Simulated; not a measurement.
Method: DFT PBE, scalar-relativistic, plane waves, PAW. All cells share a 420 eV cutoff and Γ-centred k meshes spaced about 0.3 Å⁻¹ or finer (0.25 for metals, 2π included). No spin polarisation.

Relaxed structures of In4PtSe, with energies over the first row. Coordination counts In or Pt atoms around Se (for each partner element, those within 1.25 times its shortest distance or 1.15 times the sum of covalent radii, where it is the nearest in units of that sum or under 1.3; the shortest distance is added where it is long for a bond).

```
#    form                    sites  V (Å³/atom)     coordination  ΔE (meV/atom)
1  P4/mmm      In 4i; Pt 1a; Se 1d         26.6  Se 8 from 3.1 Å              0
2   P-3m1  In 2d, 2d; Pt 1a; Se 1b         26.2             Se 6              8
3   P-6m2  In 2i, 2h; Pt 1a; Se 1b         25.7             Se 6             32
```

A further structure, relaxed alike:

```cif
data_structure
_symmetry_space_group_name_H-M 'P4/mcc'
_symmetry_Int_Tables_number 124
_cell_length_a 6.9504
_cell_length_b 6.9504
_cell_length_c 5.9597
_cell_angle_alpha 90.000
_cell_angle_beta 90.000
_cell_angle_gamma 90.000
_cell_volume 287.91
loop_
_atom_site_label
_atom_site_type_symbol
_atom_site_symmetry_multiplicity
_atom_site_Wyckoff_symbol
_atom_site_fract_x
_atom_site_fract_y
_atom_site_fract_z
_atom_site_occupancy
In1 In 8 m 0.32887 0.12611 0.00000 1
Pt1 Pt 2 a 0.00000 0.00000 0.75000 1
Se1 Se 2 c 0.50000 0.50000 0.75000 1
```

**Question.** Place it among the others.

**Answer.** It is the highest, 104 meV/atom above row 1, with space group P4/mcc (No. 124) and 24.0 Å³/atom. Counting In or Pt atoms around Se, this cell has Se 8 from 3.2 Å and row 1 has Se 8 from 3.1 Å. Around In lie 2 Pt at 2.87 Å, 1 In at 2.95 Å and 2 Se at 3.22 Å; Pt has 8 In at 2.87 Å and 2 Pt at 2.98 Å; Se has 2 Se at 2.98 Å and 8 In at 3.22 Å.

The k mesh leaves some 4 meV/atom of noise in the energy of each metallic cell. These runs have no spin–orbit coupling, which can matter for Pt. Trial moments fell under 0.15 μB along the way in P4/mmm, P-3m1 and P-6m2; another start might hold them. Row 1 has imaginary phonons (to 29i cm⁻¹ on its k mesh, which matters in a metal), so it may be a saddle point. Other cells relaxed within their symmetry can be saddle points.

Wall times, where recorded: PBE single point (6 runs, 6 atoms), 29 to 44 s each on one thread; PBE cell relaxation (4 runs, 6 to 12 atoms), 2.4 to 6.7 min each on one thread; PBE phonon run, 12 min on 3 threads. They ran on Intel Xeon Platinum 8259CL (Skylake/Cascade Lake). Launch command of the longest: `dft run input.yaml --threads 3 --pin off --max-ram 7680MiB --backend cpu --events-out ev --progress --plain --runs-dir out`. The times give a sense of scale, and aren't a controlled comparison. The hosts were shared, and the program was a development build.
